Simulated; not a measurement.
Input

```yaml
crystal:
  lattice:
    - [-1.6854908645, 1.388139074, 1.2368186554]
    - [1.388139074, -1.6854908645, 1.2368186554]
    - [3.1722879538, 3.1722879538, -1.7814190042]
  atoms:
    - { symbol: Ni, position: [0.9584903673, 0.0415096327, 0.0], spin: 0.699 }
    - { symbol: Ni, position: [0.7915096327, 0.2084903673, 0.5], spin: 0.699 }
hamiltonian:
  xc: rpbe
  pseudopotentials:
    kind: paw
    paw:
      Ni: "pseudopotentials/Ni.paw"
basis:
  ecutwfc: 420
  fft_grid_basis: typed
kpoints:
  mp_grid: { grid: [27, 27, 13], shift: [0, 0, 0] }
magnetization:
  spin_polarized: true
scf:
  occupations: { method: fermi_dirac, width: 0.05 }
output:
  write_density: true
  write_potential: true
  elf: true
  volumetric_format: npy
```

and its output:

```
Engine: dft, x86_64-unknown-linux-gnu
Pseudopotentials: kind: paw
Pseudopotential: Ni, paw, valence charge 18, recommended cutoff 420 eV (normal) 
Functional definition: RPBE
  parameter kappa = 0.804
  parameter beta = 0.06672455060314922
  exchange = rpbe_x(kappa = kappa, mu = beta*pi^2/3)
  correlation = pbe_c(beta = beta)
Crystal: 2 atoms, lattice volume = 22.491 Å³
Basis set: ecut = 420 eV, 427 PW (Γ)
Bands: 23, of which v1, the nominal top of the filled ones, is band 18 counted from 1 (17 counted from 0)
Symmetry: 4 space group operations
Space group: C2/c (ITA 15), of the structure as read, at distance tolerance 2.8e-5 Å
Magnetic group: BNS 15.85 (UNI 92), of the structure as read, at distance tolerance 2.8e-5 Å
k-points: 2464 of 9477
Non-local potential: Ni, projectors of the file, l = 0: 3, l = 1: 2, l = 2: 3, l = 3: 1
PAW form: soft (Blöchl's): semilocal exchange-correlation on the pseudo side does not see the compensation charge
PAW frozen core: Ni, regenerated for the run's functional, and the local potential with it (the file was generated under x = pbe(κ = 0.804, μ = 0.2195149727645171), c = pbe(β = 0.06672455060314922))
PAW one-centre angular grid: Ni, 590 points (default); XC on 64 Gauss nodes
Initial density: superposition of atomic densities (chi_scale 0.1, normalization cell)
Starting moments: Σ|m| = 1.398 μB on 2 of 2 sites
Initial wavefunctions: pseudopotential atomic-orbital guess
Functional: x = rpbe, c = pbe(β = 0.06672455060314922)
iter 1 solved again at ethr=1.86e-3 eV; its pass at ethr=3.10e-3 eV (dr2=6.69e-1 eV) is discarded
SCF iter   1: F=—  HF=-11687.871534 eV  |F-HF|=—  |Δ(HF+E_count)|=         —  Δρ=7.99e-2 (↑1.86e-2 ↓7.99e-2)  dr2=6.69e-1  dr2_m=4.65e-1  M=1.750 μB ∫|m|=1.848 μB  β_m=0.30  ethr=1.86e-3  ⟨swp⟩=1.0  Hψ=574430  notcnv=0
Mixer restart at iter 1: flushing history
SCF iter   2: F=—  HF=-11687.895699 eV  |F-HF|=—  |Δ(HF+E_count)|=   2.42e-2  Δρ=3.43e-2 (↑3.43e-2 ↓1.89e-2)  dr2=3.20e-2  dr2_m=1.32e-1  M=1.616 μB ∫|m|=1.741 μB  β_m=0.35  ethr=1.86e-3  ⟨swp⟩=2.3  Hψ=176583  notcnv=0
SCF iter   3: F=—  HF=-11688.543200 eV  |F-HF|=—  |Δ(HF+E_count)|=   6.48e-1  Δρ=2.17e-2 (↑2.17e-2 ↓4.82e-3)  dr2=3.63e-2  dr2_m=2.93e-2  M=1.539 μB ∫|m|=1.688 μB  β_m=0.58  ethr=8.88e-5  ⟨swp⟩=2.5  Hψ=233791  notcnv=0  defer=38
SCF iter   4: F=—  HF=-11689.297948 eV  |F-HF|=—  |Δ(HF+E_count)|=   7.55e-1  Δρ=1.96e-2 (↑9.55e-3 ↓1.96e-2)  dr2=1.10e-1  dr2_m=7.20e-3  M=1.389 μB ∫|m|=1.576 μB  β_m=0.79  ethr=8.88e-5  ⟨swp⟩=2.5  Hψ=214504  notcnv=0  defer=117
SCF iter   5: F=—  HF=-11689.434603 eV  |F-HF|=—  |Δ(HF+E_count)|=   1.37e-1  Δρ=2.50e-3 (↑7.67e-4 ↓2.50e-3)  dr2=1.26e-3  dr2_m=2.82e-4  M=1.322 μB ∫|m|=1.521 μB  β_m=0.89  ethr=8.88e-5  ⟨swp⟩=2.3  Hψ=219446  notcnv=0  defer=805
SCF iter   6: F=—  HF=-11689.437142 eV  |F-HF|=—  |Δ(HF+E_count)|=   2.54e-3  Δρ=2.52e-3 (↑6.96e-4 ↓2.52e-3)  dr2=1.33e-3  dr2_m=2.24e-4  M=1.315 μB ∫|m|=1.516 μB  β_m=0.89  ethr=3.51e-6  ⟨swp⟩=1.9  Hψ=169520  notcnv=0  defer=805
SCF iter   7: F=—  HF=-11689.437881 eV  |F-HF|=—  |Δ(HF+E_count)|=   7.38e-4  Δρ=4.12e-4 (↑1.84e-4 ↓4.12e-4)  dr2=4.48e-5  dr2_m=3.30e-6  M=1.310 μB ∫|m|=1.512 μB  β_m=0.84  ethr=3.51e-6  ⟨swp⟩=2.0  Hψ=158241  notcnv=0  defer=805
SCF iter   8: F=—  HF=-11689.437885 eV  |F-HF|=—  |Δ(HF+E_count)|=   4.79e-6  Δρ=8.24e-5 (↑4.22e-5 ↓8.24e-5)  dr2=1.93e-6  dr2_m=1.17e-7  M=1.309 μB ∫|m|=1.511 μB  β_m=0.92  ethr=1.24e-7  ⟨swp⟩=2.0  Hψ=169883  notcnv=0  defer=807
SCF iter   9: F=—  HF=-11689.437886 eV  |F-HF|=—  |Δ(HF+E_count)|=   3.34e-7  Δρ=6.80e-6 (↑1.98e-6 ↓6.80e-6)  dr2=1.45e-9  dr2_m=2.86e-9  M=1.309 μB ∫|m|=1.511 μB  β_m=0.96  ethr=5.36e-9  ⟨swp⟩=2.0  Hψ=158721  notcnv=0  defer=806
SCF iter  10: F=-11689.437886 eV  HF=-11689.437886 eV  |F-HF|=3.50e-8  |Δ(HF+E_count)|=   1.11e-8  Δρ=1.39e-5 (↑4.88e-6 ↓1.39e-5)  dr2=4.76e-8  dr2_m=5.02e-9  M=1.309 μB ∫|m|=1.511 μB  ethr=4.02e-12  ⟨swp⟩=2.3  Hψ=358306  notcnv=0
SCF 1 converged in 10 iterations: F = -11689.437886 eV  dr2 = 4.76e-8
SCF converged after 10 iterations
Magnetization: 1.3092 μB (18.6546 up, 17.3454 down)
Absolute magnetization: 1.5127 μB (∫|ρ↑−ρ↓|, with the PAW one-centre terms)
Spin contamination: 0.0165 ħ² per cell (⟨S²⟩ above its minimum at these occupations)
Per-site moments (μB) at R_I (Å): [(0.6975472388095643, 1.0350148396497878), (0.6975472388095639, 1.0350148396497878)]
Free energy (F): -11689.437886 eV
Harris-Foulkes:  -11689.437886 eV  (|F-HF|=3.50e-8)
Internal energy: -11689.400845 eV  (E = F + TS)
E sigma→0 (E₀):  -11689.419365 eV
Entropy (-TS):   -0.037041 eV (-18.520 meV/atom)
Fermi energy:    17.618207 eV
--- Per-component energies (eV) ---
  E_band       = -588.626897
  E_kinetic    = 562.492143
  E_local      = -6985.066629  (includes V_loc(G=0)·N_el)
  E_nonlocal   = 1271.938918
  E_hartree    = 2915.411490
  E_xc         = -168.916259
  E_vxc        = -217.509540  (∫ρ·V_xc dr)
  E_paw        = -3270.774757  (= ΣΔE_a)
  E_vpaw       = -1051.329489  (= ΣTr[D̂ρ^β])
  E_aug_tail   = 0.001015  (compensation charges beyond the density's cutoff)
  E_ewald      = -6014.398076
  E_core_change = -0.088691  (= ΣΔE_core)
  E_smearing   = -0.037041  (= −TS)
  E_closure    = 0.000000  (closes the sum)
  Σ components = -11689.437886   (vs F -11689.437886, Δ=0.00e0)
--- Band table (eV; the first three rows and the last of 4928) ---
  k-point 0 ↑: bands = ["-86.1839", "-86.1562", "-46.5563", "-46.4139", "-46.4134", "-46.3870", "-46.3867", "-46.3680", "8.7032", "12.8671", "15.1935", "15.2961", "15.2987", "15.5486", "15.5490", "15.9495", "15.9538", "16.8414", "16.8436", "17.1907", "22.8843", "39.7298", "41.4804"]
  k-point 1 ↑: bands = ["-86.1835", "-86.1566", "-46.5536", "-46.4135", "-46.4130", "-46.3873", "-46.3870", "-46.3707", "8.7593", "12.8415", "15.1807", "15.2848", "15.2873", "15.5362", "15.5367", "15.9779", "15.9822", "16.8378", "16.8399", "16.9483", "23.2574", "39.7221", "41.5360"]
  k-point 2 ↑: bands = ["-86.1823", "-86.1578", "-46.5457", "-46.4124", "-46.4119", "-46.3885", "-46.3882", "-46.3789", "8.9267", "12.7512", "15.1440", "15.2588", "15.2612", "15.5014", "15.5019", "16.0542", "16.0583", "16.3884", "16.8257", "16.8273", "24.2214", "39.5835", "40.2372"]
  k-point 2463 ↓: bands = ["-85.2756", "-85.2745", "-45.7174", "-45.7133", "-45.5803", "-45.5749", "-45.5713", "-45.5642", "13.4747", "13.5789", "14.8216", "14.8895", "16.6480", "16.8656", "17.0063", "17.4178", "17.8283", "17.8407", "18.7976", "19.3254", "24.4305", "24.5660", "34.9932"]
```

Cost: the run behind this (2 atoms in its input) took 73 s on 2 threads (processor not recorded). The program was a development build.
